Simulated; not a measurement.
An input:

```yaml
crystal:
  lattice:
    - [0.0, 2.8998653517, 2.8998653517]
    - [2.8998653517, 0.0, 2.8998653517]
    - [2.8998653517, 2.8998653517, 0.0]
  atoms:
    - { symbol: Ta, position: [0.125, 0.125, 0.125] }
    - { symbol: Ta, position: [0.875, 0.875, 0.875] }
hamiltonian:
  xc: blyp
  pseudopotentials:
    kind: paw
    paw:
      Ta: "pseudopotentials/Ta.paw"
basis:
  ecutwfc: 420
  fft_grid_basis: typed
kpoints:
  mp_grid: { grid: [9, 9, 9], shift: [0, 0, 0] }
magnetization:
  spin_polarized: false
scf:
  occupations: { method: fermi_dirac, width: 0.1 }
relax:
  max_steps: 60
  f_tol: 0.01
  cell: {}
```

Output

```
Engine: dft, x86_64-unknown-linux-gnu
Pseudopotentials: kind: paw
Pseudopotential: Ta, paw, valence charge 13, recommended cutoff 420 eV (normal) 
Functional definition: BLYP
  parameter beta = 0.0042
  parameter a = 0.04918
  parameter b = 0.132
  parameter c = 0.2533
  parameter d = 0.349
  exchange = b88_x(beta = beta)
  correlation = lyp_c(a = a, b = b, c = c, d = d)
Crystal: 2 atoms, lattice volume = 48.771 Å³
Basis set: ecut = 420 eV, 941 PW (Γ), exchange–correlation on 60×60×60 points (8 copies of the dense FFT grid, shifted against one another)
Bands: 17, of which v1, the nominal top of the filled ones, is band 13 counted from 1 (12 counted from 0)
Symmetry: 48 space group operations
Space group: Fd-3m (ITA 227), of the structure as read, at distance tolerance 3.7e-5 Å
k-points: 35 of 729
Non-local potential: Ta, projectors of the file, l = 0: 3, l = 1: 2, l = 2: 2, l = 3: 1
PAW form: soft (Blöchl's): semilocal exchange-correlation on the pseudo side does not see the compensation charge
PAW frozen core: Ta, regenerated for the run's functional, and the local potential with it (the file was generated under x = pbe(κ = 0.804, μ = 0.2195149727645171), c = pbe(β = 0.06672455060314922))
PAW one-centre angular grid: Ta, 590 points (default); XC on 64 Gauss nodes
Initial density: superposition of atomic densities (neutral atoms: chi_scale 0, normalization atom), corrected by the library's trained network
Initial wavefunctions: pseudopotential atomic-orbital guess
Functional: x = b88, c = lyp
SCF iter   1: F=—  HF=-19907.121976 eV  |F-HF|=—  |Δ(HF+E_count)|=         —  Δρ=7.17e-3  dr2=1.18e-2  ethr=1.77e-3  ⟨swp⟩=5.1  Hψ=2985  notcnv=0
SCF iter   2: F=—  HF=-19907.124038 eV  |F-HF|=—  |Δ(HF+E_count)|=   2.06e-3  Δρ=4.35e-3  dr2=4.75e-3  ethr=4.53e-5  ⟨swp⟩=1.0  Hψ=875  notcnv=0
SCF iter   3: F=—  HF=-19907.126140 eV  |F-HF|=—  |Δ(HF+E_count)|=   2.10e-3  Δρ=4.58e-4  dr2=1.03e-4  ethr=1.83e-5  ⟨swp⟩=2.0  Hψ=777  notcnv=0
SCF iter   4: F=—  HF=-19907.126205 eV  |F-HF|=—  |Δ(HF+E_count)|=   6.48e-5  Δρ=1.15e-4  dr2=4.87e-6  ethr=3.97e-7  ⟨swp⟩=2.0  Hψ=780  notcnv=0
SCF iter   5: F=—  HF=-19907.126215 eV  |F-HF|=—  |Δ(HF+E_count)|=   9.81e-6  Δρ=3.15e-5  dr2=6.34e-7  ethr=1.87e-8  ⟨swp⟩=2.0  Hψ=770  notcnv=0
...
Initial wavefunctions: pseudopotential atomic-orbital guess (no wavefunctions were taken with the density)
iter 1 solved again at ethr=9.30e-8 eV; its pass at ethr=3.10e-3 eV (dr2=2.42e-5 eV) is discarded
SCF iter   1: F=—  HF=-19907.658485 eV  |F-HF|=—  |Δ(HF+E_count)|=         —  Δρ=6.34e-4  dr2=1.28e-5  ethr=9.30e-8  ⟨swp⟩=3.5  Hψ=4369  notcnv=0
SCF iter   2: F=—  HF=-19907.660834 eV  |F-HF|=—  |Δ(HF+E_count)|=   2.35e-3  Δρ=3.24e-4  dr2=3.45e-6  ethr=4.92e-8  ⟨swp⟩=2.0  Hψ=671  notcnv=0
SCF iter   3: F=—  HF=-19907.661656 eV  |F-HF|=—  |Δ(HF+E_count)|=   8.22e-4  Δρ=6.55e-6  dr2=5.19e-9  ethr=1.33e-8  ⟨swp⟩=3.0  Hψ=1048  notcnv=0
SCF iter   4: F=—  HF=-19907.661655 eV  |F-HF|=—  |Δ(HF+E_count)|=   5.41e-7  Δρ=1.84e-6  dr2=6.70e-10  ethr=1.99e-11  ⟨swp⟩=2.0  Hψ=794  notcnv=0
SCF iter   5: F=—  HF=-19907.661655 eV  |F-HF|=—  |Δ(HF+E_count)|=   1.21e-8  Δρ=3.01e-7  dr2=1.01e-10  ethr=2.58e-12  ⟨swp⟩=2.0  Hψ=779  notcnv=0
SCF iter   6: F=-19907.661655 eV  HF=-19907.661655 eV  |F-HF|=1.09e-11  |Δ(HF+E_count)|=  2.18e-11  Δρ=6.70e-8  dr2=4.24e-12  ethr=1.00e-12  ⟨swp⟩=5.9  Hψ=2539  notcnv=0
SCF 6 converged in 6 iterations: F = -19907.661655 eV  dr2 = 4.24e-12
relax step   6: F+E_penalty+E_count = -19907.66165549 eV  Δ(F+E_penalty+E_count) = -3.379e-3 eV  max|allowed force component| = 7.401e-17 eV/Å  Δτ_max = 0.0000 Å  P = +0.038 GPa  Ω = 59.738 Å³  stress off target by 3.76e-2 GPa  SCF on the basis re-selected at this cell (its energy is not comparable with the rows above)  (6 SCF iters)
basis re-selected at this cell: Δ(F+E_penalty+E_count) = -3.379e-3 eV, ΔP = +0.037 GPa vs the last step (what re-selecting the basis moved, of the pressure what is left beyond the Pulay correction that the steps carried, after the strain that the cell walked since its last selection, with what the two solves' SCF thresholds leave and, on support functions, any second-order correction that the steps lacked; it is no measure of the basis error at this ecutwfc). This SCF's stress stands 3.76e-2 GPa from its target on what of the cell is left free (relax.cell.stress_tol is 5.00e-2 GPa) and its largest allowed force component is 7.40e-17 eV/Å (relax.f_tol is 1.00e-2 eV/Å): within both
SCF converged after 6 iterations
Free energy (F): -19907.661655 eV
Harris-Foulkes:  -19907.661655 eV  (|F-HF|=1.09e-11)
Internal energy: -19907.529003 eV  (E = F + TS)
E sigma→0 (E₀):  -19907.595329 eV
Entropy (-TS):   -0.132653 eV (-66.326 meV/atom)
Fermi energy:    10.181085 eV
--- Per-component energies (eV) ---
  E_band       = -422.189367
  E_kinetic    = 725.475006
  E_local      = -1997.889599  (includes V_loc(G=0)·N_el)
  E_nonlocal   = 33.253903
  E_hartree    = 716.487867
  E_xc         = -425.213702
  E_vxc        = -392.917014  (∫ρ·V_xc dr)
  E_paw        = -16847.596210  (= ΣΔE_a)
  E_vpaw       = -223.087818  (= ΣTr[D̂ρ^β])
  E_aug_tail   = 0.000348  (compensation charges beyond the density's cutoff)
  E_ewald      = -2112.515999
  E_core_change = 0.469382  (= ΣΔE_core)
  E_smearing   = -0.132653  (= −TS)
  E_closure    = 0.000000  (closes the sum)
  Σ components = -19907.661655   (vs F -19907.661655, Δ=0.00e0)
--- Forces (eV/Å), atoms counted from 1 ---
  atom   1  Ta     0.00000000    -0.00000000     0.00000000
  atom   2  Ta    -0.00000000    -0.00000000     0.00000000
  max |Σ_I F_I| component: 5.55e-17 eV/Å
--- Stress (GPa, compression-positive) ---
        0.037578       0.000000       0.000000
        0.000000       0.037578       0.000000
        0.000000       0.000000       0.037578
  P = ⅓ Tr σ = 0.0376 GPa (0.376 kbar)
--- Relaxed structure (5 steps of the walk, 5 accepted, 1 SCFs on fresh bases) ---
  F+E_penalty+E_count = -19907.66165549 eV   max|allowed force component| = 7.401e-17 eV/Å   (the final SCF, on the basis selected at the relaxed cell)
  cell:  # Å, volume = 59.7376 Å³
    - [-1.0174832114649387e-33, 3.1026957852135637, 3.1026957852135637]
    - [3.1026957852135637, -2.877291786179628e-33, 3.1026957852135637]
    - [3.1026957852135637, 3.1026957852135637, -1.350273588717331e-33]
  atoms:
    - { symbol: Ta, position: [0.12499999999999999, 0.12499999999999999, 0.12499999999999999] }
    - { symbol: Ta, position: [0.8749999999999999, 0.8749999999999999, 0.8749999999999999] }
```

The BLYP relaxation behind this (2 atoms in its input) took 3.6 s (wall time) on 2 threads of Intel Xeon Platinum 8375C (Ice Lake). The host was shared with other jobs. The program was a development build.
